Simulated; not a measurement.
All cells: G0W0@PBE, full frequency by contour deformation, all-electron datasets in plane waves (scalar-relativistic, Gaussian nuclei); response cutoff 200 eV, empty bands to 200 eV, primitive cells on a 4×4×4 mesh, no spin-orbit coupling. Band edges are those of the mesh. The mesh is coarse, the sums aren't at the basis limit and many cells are compressed or hypothetical, so the values aren't those of the ambient crystals.

Problem. Order these cells by the G0W0 correction to the gap between the Kohn-Sham band edges, largest first.
A. Rb$_{2}$O (Fm-3m), 3 atoms, 18.6 Å³ an atom
B. MgO (Fm-3m), 2 atoms, 8.4 Å³ an atom
C. HfO2 (Fm-3m), 3 atoms, 10.0 Å³ an atom
D. SiO₂ (Fm-3m), 3 atoms, 7.1 Å³ an atom

Solution. B (2.79 eV), D (1.70 eV), C (1.48 eV), A (1.13 eV).

Model cells at fixed atoms, which needn't be the relaxed known crystals.
